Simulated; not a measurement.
The cell is built from the fluorite type as a first guess.

P$_{2}$W: DFT, PBE, PAW with the program's default frozen-core files, scalar-relativistic.

The relaxation starts from this cell:

```xyz
3
Lattice="0.0000 2.8514 2.8514 2.8514 0.0000 2.8514 2.8514 2.8514 0.0000" Properties=species:S:1:pos:R:3 pbc="T T T"
W     0.0000    0.0000    0.0000
P     1.4257    1.4257    1.4257
P     4.2771    4.2771    4.2771
```

Output:

```
Engine: dft
Pseudopotentials: kind: paw
Pseudopotential: W, paw, valence charge 14, recommended cutoff 420 eV (normal)
Pseudopotential: P, paw, valence charge 5, recommended cutoff 420 eV (normal)
Functional definition: PBE
  parameter kappa = 0.804
  parameter beta = 0.06672455060314922
  exchange = pbe_x(kappa = kappa, mu = beta*pi^2/3)
  correlation = pbe_c(beta = beta)
Crystal: 3 atoms, lattice volume = 46.366 Å³
Basis set: ecut = 420 eV, 893 PW (Γ), exchange–correlation on 54×54×54 points (8 copies of the dense FFT grid, shifted against one another)
Bands: 16, of which v1, the nominal top of the filled ones, is band 12 counted from 1 (11 counted from 0)
Symmetry: 48 space group operations
Space group: Fm-3m (ITA 225), of the structure as read, at distance tolerance 3.6e-5 Å
k-points: 72 of 1728
Non-local potential: W, projectors of the file, l = 0: 3, l = 1: 2, l = 2: 2, l = 3: 1
Non-local potential: P, projectors of the file, l = 0: 2, l = 1: 2, l = 2: 2
PAW form: soft (Blöchl's): semilocal exchange-correlation on the pseudo side does not see the compensation charge
PAW one-centre angular grid: W, 590 points (default); XC on 64 Gauss nodes
PAW one-centre angular grid: P, 110 points (default); XC on 64 Gauss nodes
Initial density: superposition of atomic densities (neutral atoms: chi_scale 0, normalization atom), corrected by the library's trained network
Initial wavefunctions: pseudopotential atomic-orbital guess
Functional: x = pbe(κ = 0.804, μ = 0.2195149727645171), c = pbe(β = 0.06672455060314922)
SCF iter   1: F=—  HF=-11895.123134 eV  |F-HF|=—  |Δ(HF+E_count)|=         —  Δρ=4.81e-3  dr2=6.00e-3  ethr=1.77e-3  ⟨swp⟩=6.0  Hψ=6995  notcnv=0
preconditioner: auto → Kerker (q_TF=auto, 2.445 Å⁻¹)  [metal: Δε(μ)=0.014 eV  Ē_g=7.979 eV  σ=0.030 eV  W_gap=0.12  n_scr=14 (ndim 8)  ℏωp=21.8 eV  f_vac=0.005  D(μ)=2.78/eV (n_scr^D=26)]
SCF iter   2: F=—  HF=-11895.124161 eV  |F-HF|=—  |Δ(HF+E_count)|=   1.03e-3  Δρ=2.92e-3  dr2=2.30e-3  ethr=2.50e-5  ⟨swp⟩=1.5  Hψ=1802  notcnv=0  defer=1
SCF iter   3: F=—  HF=-11895.124982 eV  |F-HF|=—  |Δ(HF+E_count)|=   8.22e-4  Δρ=5.74e-4  dr2=3.16e-4  ethr=9.59e-6  ⟨swp⟩=2.5  Hψ=1666  notcnv=0  defer=3
SCF iter   4: F=—  HF=-11895.125015 eV  |F-HF|=—  |Δ(HF+E_count)|=   3.31e-5  Δρ=2.68e-4  dr2=5.03e-5  ethr=1.32e-6  ⟨swp⟩=2.0  Hψ=1561  notcnv=0  defer=3
SCF iter   5: F=—  HF=-11895.125063 eV  |F-HF|=—  |Δ(HF+E_count)|=   4.79e-5  Δρ=6.79e-5  dr2=2.96e-6  ethr=2.09e-7  ⟨swp⟩=2.0  Hψ=1703  notcnv=0  defer=3
SCF iter   6: F=-11895.125066 eV  HF=-11895.125066 eV  |F-HF|=5.04e-8  |Δ(HF+E_count)|=   2.55e-6  Δρ=1.01e-5  dr2=2.54e-8  ethr=4.17e-10  ⟨swp⟩=3.9  Hψ=5021  notcnv=0
SCF 1 converged in 6 iterations: F = -11895.125066 eV  dr2 = 2.54e-8
  greatest PAW one-centre occupation: 1.000 electrons in one spin orbital (limit 2), on the W atom at site 0 (counted from 0), in its partial waves of l = 0
relax step   1: F+E_penalty+E_count = -11895.12506579 eV  Δ(F+E_penalty+E_count) = +0.000e0 eV  max|allowed force component| = 9.252e-18 eV/Å  Δτ_max = 0.0000 Å  P = +14.950 GPa  Ω = 46.366 Å³  (6 SCF iters, dr2 threshold 1.00e-7 eV, accepted)
Crystal: 3 atoms, lattice volume = 50.851 Å³
Basis set: ecut = 420 eV, 965 PW (Γ), exchange–correlation on 54×54×54 points (8 copies of the dense FFT grid, shifted against one another)
Initial density: handed on by an earlier stage of this run
Initial wavefunctions: those handed on with the density
iter 1 solved again at ethr=3.50e-4 eV; its pass at ethr=3.10e-3 eV (dr2=8.40e-2 eV) is discarded
SCF iter   1: F=—  HF=-11895.311273 eV  |F-HF|=—  |Δ(HF+E_count)|=         —  Δρ=8.57e-3  dr2=8.32e-2  ethr=3.50e-4  ⟨swp⟩=1.0  Hψ=7659  notcnv=0
preconditioner: auto → LDOS  [metal: Δε(μ)=0.030 eV  Ē_g=7.449 eV  σ=0.030 eV  W_gap=0.24  n_scr=14 (ndim 8)  ℏωp=20.8 eV  f_vac=0.012  D(μ)=3.65/eV (n_scr^D=50)  β→1.0]
SCF iter   2: F=—  HF=-11895.294898 eV  |F-HF|=—  |Δ(HF+E_count)|=   1.64e-2  Δρ=2.62e-3  dr2=2.21e-3  ethr=3.47e-4  ⟨swp⟩=2.1  Hψ=1756  notcnv=0
preconditioner: auto → Kerker (q_TF=auto, 2.407 Å⁻¹)  [metal: Δε(μ)=0.003 eV  Ē_g=7.419 eV  σ=0.030 eV  W_gap=0.03  n_scr=14 (ndim 8)  ℏωp=20.8 eV  f_vac=0.006  D(μ)=3.52/eV (n_scr^D=26)  β→0.5]
SCF iter   3: F=—  HF=-11895.295381 eV  |F-HF|=—  |Δ(HF+E_count)|=   4.83e-4  Δρ=1.17e-3  dr2=6.71e-4  ethr=9.20e-6  ⟨swp⟩=1.7  Hψ=1254  notcnv=0
SCF iter   4: F=—  HF=-11895.295532 eV  |F-HF|=—  |Δ(HF+E_count)|=   1.51e-4  Δρ=2.06e-4  dr2=3.21e-5  ethr=2.80e-6  ⟨swp⟩=2.4  Hψ=1672  notcnv=0
SCF iter   5: F=—  HF=-11895.295546 eV  |F-HF|=—  |Δ(HF+E_count)|=   1.32e-5  Δρ=7.28e-5  dr2=4.54e-6  ethr=1.34e-7  ⟨swp⟩=2.0  Hψ=1675  notcnv=0
SCF iter   6: F=-11895.295551 eV  HF=-11895.295551 eV  |F-HF|=1.62e-7  |Δ(HF+E_count)|=   5.60e-6  Δρ=1.08e-5  dr2=6.35e-8  ethr=1.25e-9  ⟨swp⟩=3.9  Hψ=4998  notcnv=0
SCF 2 converged in 6 iterations: F = -11895.295551 eV  dr2 = 6.35e-8
relax step   2: F+E_penalty+E_count = -11895.29555128 eV  Δ(F+E_penalty+E_count) = -1.705e-1 eV  max|allowed force component| = 3.624e-17 eV/Å  Δτ_max = 0.0000 Å  P = -1.444 GPa  Ω = 50.851 Å³  energy of the carried Pulay correction = -1.160e-3 eV  (6 SCF iters, dr2 threshold 3.00e-7 eV, accepted)
Crystal: 3 atoms, lattice volume = 50.421 Å³
iter 1 solved again at ethr=2.32e-6 eV; its pass at ethr=3.10e-3 eV (dr2=5.57e-4 eV) is discarded
SCF iter   1: F=—  HF=-11895.297948 eV  |F-HF|=—  |Δ(HF+E_count)|=         —  Δρ=6.89e-4  dr2=5.28e-4  ethr=2.32e-6  ⟨swp⟩=2.0  Hψ=7244  notcnv=0
preconditioner: auto → Kerker (q_TF=auto, 2.411 Å⁻¹)  [metal: Δε(μ)=0.014 eV  Ē_g=7.465 eV  σ=0.030 eV  W_gap=0.12  n_scr=14 (ndim 8)  ℏωp=20.9 eV  f_vac=0.003  D(μ)=3.48/eV (n_scr^D=26)]
SCF iter   2: F=—  HF=-11895.297879 eV  |F-HF|=—  |Δ(HF+E_count)|=   6.98e-5  Δρ=3.79e-4  dr2=1.66e-4  ethr=2.20e-6  ⟨swp⟩=1.0  Hψ=1152  notcnv=0
SCF iter   3: F=—  HF=-11895.297829 eV  |F-HF|=—  |Δ(HF+E_count)|=   4.92e-5  Δρ=8.28e-5  dr2=7.65e-6  ethr=6.92e-7  ⟨swp⟩=2.1  Hψ=1400  notcnv=0
SCF iter   4: F=—  HF=-11895.297830 eV  |F-HF|=—  |Δ(HF+E_count)|=   6.80e-7  Δρ=2.94e-5  dr2=6.54e-7  ethr=3.19e-8  ⟨swp⟩=2.2  Hψ=1645  notcnv=0
iter 5 did not close the SCF: its close was put off for the readings that it lacked (scf_convergence_deferred on its scf_iter line)
SCF iter   5: F=-11895.297831 eV  HF=-11895.297831 eV  |F-HF|=3.52e-8  |Δ(HF+E_count)|=   6.29e-7  Δρ=6.56e-6  dr2=2.37e-8  ethr=2.72e-9  ⟨swp⟩=2.0  Hψ=1675  notcnv=0
SCF iter   6: F=-11895.297831 eV  HF=-11895.297831 eV  |F-HF|=3.01e-9  |Δ(HF+E_count)|=   4.65e-8  Δρ=1.20e-6  dr2=5.83e-10  ethr=9.90e-11  ⟨swp⟩=2.0  Hψ=3757  notcnv=0
SCF 3 converged in 6 iterations: F = -11895.297831 eV  dr2 = 5.83e-10
relax step   3: F+E_penalty+E_count = -11895.29783074 eV  Δ(F+E_penalty+E_count) = -2.279e-3 eV  max|allowed force component| = 5.320e-17 eV/Å  Δτ_max = 0.0000 Å  P = -0.169 GPa  Ω = 50.421 Å³  energy of the carried Pulay correction = -1.054e-3 eV  (6 SCF iters, dr2 threshold 3.00e-7 eV, accepted)
Crystal: 3 atoms, lattice volume = 50.365 Å³
Basis set: ecut = 420 eV, 941 PW (Γ), exchange–correlation on 54×54×54 points (8 copies of the dense FFT grid, shifted against one another)
iter 1 solved again at ethr=4.27e-8 eV; its pass at ethr=3.10e-3 eV (dr2=1.03e-5 eV) is discarded
SCF iter   1: F=—  HF=-11895.297887 eV  |F-HF|=—  |Δ(HF+E_count)|=         —  Δρ=9.23e-5  dr2=9.47e-6  ethr=4.27e-8  ⟨swp⟩=2.0  Hψ=7085  notcnv=0
preconditioner: auto → Kerker (q_TF=auto, 2.411 Å⁻¹)  [metal: Δε(μ)=0.013 eV  Ē_g=7.474 eV  σ=0.030 eV  W_gap=0.11  n_scr=14 (ndim 8)  ℏωp=20.9 eV  f_vac=0.003  D(μ)=3.45/eV (n_scr^D=26)]
SCF iter   2: F=—  HF=-11895.297875 eV  |F-HF|=—  |Δ(HF+E_count)|=   1.26e-5  Δρ=5.08e-5  dr2=2.99e-6  ethr=3.95e-8  ⟨swp⟩=1.0  Hψ=1152  notcnv=0
SCF iter   3: F=—  HF=-11895.297874 eV  |F-HF|=—  |Δ(HF+E_count)|=   6.03e-7  Δρ=1.13e-5  dr2=1.40e-7  ethr=1.25e-8  ⟨swp⟩=2.1  Hψ=1411  notcnv=0
iter 4 did not close the SCF: its close was put off for the readings that it lacked (scf_convergence_deferred on its scf_iter line)
SCF iter   4: F=-11895.297874 eV  HF=-11895.297874 eV  |F-HF|=7.23e-9  |Δ(HF+E_count)|=   2.47e-8  Δρ=3.86e-6  dr2=1.11e-8  ethr=5.85e-10  ⟨swp⟩=2.2  Hψ=1630  notcnv=0
iter 5 did not close the SCF: its close was put off for the readings that it lacked (scf_convergence_deferred on its scf_iter line)
SCF iter   5: F=-11895.297874 eV  HF=-11895.297874 eV  |F-HF|=6.29e-10  |Δ(HF+E_count)|=   1.09e-8  Δρ=8.37e-7  dr2=3.68e-10  ethr=4.61e-11  ⟨swp⟩=2.0  Hψ=1681  notcnv=0
SCF iter   6: F=-11895.297874 eV  HF=-11895.297874 eV  |F-HF|=4.18e-11  |Δ(HF+E_count)|=  8.00e-10  Δρ=1.49e-7  dr2=8.70e-12  ethr=1.53e-12  ⟨swp⟩=1.1  Hψ=3166  notcnv=0
SCF 4 converged in 6 iterations: F = -11895.297874 eV  dr2 = 8.70e-12
relax step   4: F+E_penalty+E_count = -11895.29787418 eV  Δ(F+E_penalty+E_count) = -4.344e-5 eV  max|allowed force component| = 5.089e-17 eV/Å  Δτ_max = 0.0000 Å  P = +0.002 GPa  Ω = 50.365 Å³  energy of the carried Pulay correction = -1.040e-3 eV  (6 SCF iters, dr2 threshold 7.14e-8 eV, accepted)
Basis set: ecut = 420 eV, 941 PW (Γ), exchange–correlation on 60×60×60 points (8 copies of the dense FFT grid, shifted against one another)
Initial wavefunctions: pseudopotential atomic-orbital guess (no wavefunctions were taken with the density)
iter 1 solved again at ethr=3.16e-8 eV; its pass at ethr=3.10e-3 eV (dr2=7.57e-6 eV) is discarded
SCF iter   1: F=—  HF=-11895.299119 eV  |F-HF|=—  |Δ(HF+E_count)|=         —  Δρ=1.96e-4  dr2=1.49e-6  ethr=3.16e-8  ⟨swp⟩=3.7  Hψ=10414  notcnv=0
SCF iter   2: F=—  HF=-11895.299186 eV  |F-HF|=—  |Δ(HF+E_count)|=   6.61e-5  Δρ=1.02e-4  dr2=4.07e-7  ethr=6.20e-9  ⟨swp⟩=1.0  Hψ=1152  notcnv=0
SCF iter   3: F=—  HF=-11895.299209 eV  |F-HF|=—  |Δ(HF+E_count)|=   2.31e-5  Δρ=3.12e-6  dr2=2.41e-9  ethr=1.70e-9  ⟨swp⟩=2.6  Hψ=2000  notcnv=0
SCF iter   4: F=—  HF=-11895.299209 eV  |F-HF|=—  |Δ(HF+E_count)|=   1.93e-9  Δρ=3.35e-7  dr2=3.10e-11  ethr=1.01e-11  ⟨swp⟩=2.3  Hψ=1701  notcnv=0
iter 5 did not close the SCF: its close was put off for the readings that it lacked (scf_convergence_deferred on its scf_iter line)
SCF iter   5: F=-11895.299209 eV  HF=-11895.299209 eV  |F-HF|=3.64e-12  |Δ(HF+E_count)|=  2.36e-11  Δρ=5.55e-8  dr2=9.71e-13  ethr=1.00e-12  ⟨swp⟩=1.1  Hψ=1156  notcnv=0
iter 6 did not close the SCF: its close was put off for the readings that it lacked (scf_convergence_deferred on its scf_iter line)
SCF iter   6: F=-11895.299209 eV  HF=-11895.299209 eV  |F-HF|=7.28e-12  |Δ(HF+E_count)|=  7.28e-12  Δρ=1.05e-8  dr2=5.90e-14  ethr=1.00e-12  ⟨swp⟩=1.0  Hψ=1152  notcnv=0
iter 7 did not close the SCF: its close was put off for the readings that it lacked (scf_convergence_deferred on its scf_iter line)
SCF iter   7: F=-11895.299209 eV  HF=-11895.299209 eV  |F-HF|=7.28e-12  |Δ(HF+E_count)|=    0.00e0  Δρ=3.02e-9  dr2=8.72e-15  ethr=1.00e-12  ⟨swp⟩=1.0  Hψ=1152  notcnv=0
iter 8 did not close the SCF: its close was put off for the readings that it lacked (scf_convergence_deferred on its scf_iter line)
SCF iter   8: F=-11895.299209 eV  HF=-11895.299209 eV  |F-HF|=5.46e-12  |Δ(HF+E_count)|=  5.46e-12  Δρ=7.93e-10  dr2=5.64e-16  ethr=1.00e-12  ⟨swp⟩=1.0  Hψ=1152  notcnv=0
SCF iter   9: F=-11895.299209 eV  HF=-11895.299209 eV  |F-HF|=3.64e-12  |Δ(HF+E_count)|=  5.46e-12  Δρ=4.29e-10  dr2=2.05e-16  ethr=1.00e-12  ⟨swp⟩=2.8  Hψ=3374  notcnv=0
SCF 5 converged in 9 iterations: F = -11895.299209 eV  dr2 = 2.05e-16
relax step   5: F+E_penalty+E_count = -11895.29920874 eV  Δ(F+E_penalty+E_count) = -1.335e-3 eV  max|allowed force component| = 6.014e-17 eV/Å  Δτ_max = 0.0000 Å  P = +0.030 GPa  Ω = 50.365 Å³  stress off target by 3.04e-2 GPa  SCF on the basis re-selected at this cell (its energy is not comparable with the rows above)  (9 SCF iters)
basis re-selected at this cell: Δ(F+E_penalty+E_count) = -1.335e-3 eV, ΔP = +0.028 GPa vs the last step (what re-selecting the basis moved, of the pressure what is left beyond the Pulay correction that the steps carried, after the strain that the cell walked since its last selection, with what the two solves' SCF thresholds leave and, on support functions, any second-order correction that the steps lacked; it is no measure of the basis error at this ecutwfc). The dense FFT grid was sized anew with the basis: this SCF ran on 30×30×30 points, the steps before it on 27×27×27, so part of this shift can come from that change (see relax.cell in the input reference). This SCF's stress stands 3.04e-2 GPa from its target on what of the cell is left free (relax.cell.stress_tol is 5.00e-2 GPa) and its largest allowed force component is 6.01e-17 eV/Å (relax.f_tol is 5.00e-3 eV/Å): within both
SCF converged after 9 iterations
Free energy (F): -11895.299209 eV
Harris-Foulkes:  -11895.299209 eV  (|F-HF|=3.64e-12)
Internal energy: -11895.288533 eV  (E = F + TS)
E sigma→0 (E₀):  -11895.293871 eV
Entropy (-TS):   -0.010675 eV (-3.558 meV/atom)
Fermi energy:    12.772691 eV
--- Per-component energies (eV) ---
  E_band       = -150.065867
  E_kinetic    = 592.245046
  E_local      = -1164.052546  (includes V_loc(G=0)·N_el)
  E_nonlocal   = 68.860845
  E_hartree    = 426.880953
  E_xc         = -389.902782
  E_vxc        = -360.482312  (∫ρ·V_xc dr)
  E_paw        = -9701.400765  (= ΣΔE_a)
  E_vpaw       = -140.398758  (= ΣTr[D̂ρ^β])
  E_aug_tail   = -0.000047  (compensation charges beyond the density's cutoff)
  E_ewald      = -1727.919236
  E_smearing   = -0.010675  (= −TS)
  E_closure    = 0.000000  (closes the sum)
  Σ components = -11895.299209   (vs F -11895.299209, Δ=0.00e0)
--- Forces (eV/Å), atoms counted from 1 ---
  atom   1  W     -0.00000000     0.00000000    -0.00000000
  atom   2  P      0.00000000    -0.00000000     0.00000000
  atom   3  P      0.00000000     0.00000000    -0.00000000
  max |Σ_I F_I| component: 1.39e-17 eV/Å
--- Stress (GPa, compression-positive) ---
        0.030374      -0.000000       0.000000
       -0.000000       0.030374      -0.000000
        0.000000      -0.000000       0.030374
  P = ⅓ Tr σ = 0.0304 GPa (0.304 kbar)
--- Relaxed structure (4 steps of the walk, 4 accepted, 1 SCFs on fresh bases) ---
  F+E_penalty+E_count = -11895.29920874 eV   max|allowed force component| = 6.014e-17 eV/Å   (the final SCF, on the basis selected at the relaxed cell)
  cell:  # Å, volume = 50.3650 Å³
    - [-7.0061365452314365e-34, 2.931116472282073, 2.931116472282073]
    - [2.931116472282073, 3.1527614453541462e-34, 2.931116472282073]
    - [2.931116472282073, 2.931116472282073, -1.5923037602798706e-35]
  atoms:
    - { symbol: W, position: [7.151594038141268e-35, -7.371462680428866e-35, -4.21414897717896e-35] }
    - { symbol: P, position: [0.24999999999999997, 0.24999999999999997, 0.24999999999999997] }
    - { symbol: P, position: [0.75, 0.75, 0.75] }
```

The run behind this (3 atoms in its input) needed 14 s of wall time on one thread (processor not recorded). The program was a development build.
